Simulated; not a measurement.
## LaRu2: H interstitial

All numbers are calculated (PBEsol, no spin polarisation, no spin-orbit coupling; PAW set soft_2, 420 eV, k-mesh 3×3×3), not measured.

The relaxed host crystal (no gap at this level of theory):

```
CELL_PARAMETERS angstrom
0.00000 3.79949 3.79949
3.79949 0.00000 3.79949
3.79949 3.79949 0.00000
ATOMIC_POSITIONS crystal
La 0.75000 0.75000 0.75000
La 0.50000 0.50000 0.50000
Ru 0.12500 0.12500 0.12500
Ru 0.62500 0.12500 0.12500
Ru 0.12500 0.62500 0.12500
Ru 0.12500 0.12500 0.62500
```

Supercell of 24 atoms, rows of the matrix [[1,-1,1],[-1,1,1],[-1,-1,1]] times the cell vectors; H interstitial at (0.125, 0.417, 0.708) in fractions of the cell above. Atoms are relaxed at the host's cell, from a start shaken by 0.05 Å near the defect.

Nearest atoms to the added H: relaxed Ru 1.72 Å, Ru 1.72 Å, La 2.26 Å, La 2.34 Å, Ru 2.76 Å.

| charge | gap of the cell on the mesh (eV) |
| --- | --- |
| 0 | 0.00 |

Formation energy of the neutral defect: -0.36 eV, taking atoms from and to the elements' standard states (no corrections for gases), so it belongs to those chemical potentials alone.

A negative value doesn't mean that the atoms enter by themselves: with the elements as reservoirs, compounds of them would form first.

Caveats: small supercell, so energies and levels can be off by tenths of an eV; one random start near the defect, so other minima are possible.

Wall times, where recorded: PBEsol single point (24 atoms), 3.6 s; PBEsol cell relaxation (6 atoms), 8.8 s; PBEsol relaxation (25 atoms), 5.1 min. They ran on 8 threads of Arm Neoverse V2. Launch command: `dft run input.yaml --threads 8 --pin off --max-ram 14336MiB --backend cpu --events-out ev --progress --plain --runs-dir out`. This isn't a like-for-like benchmark. The machines were shared, and the program was a development build.
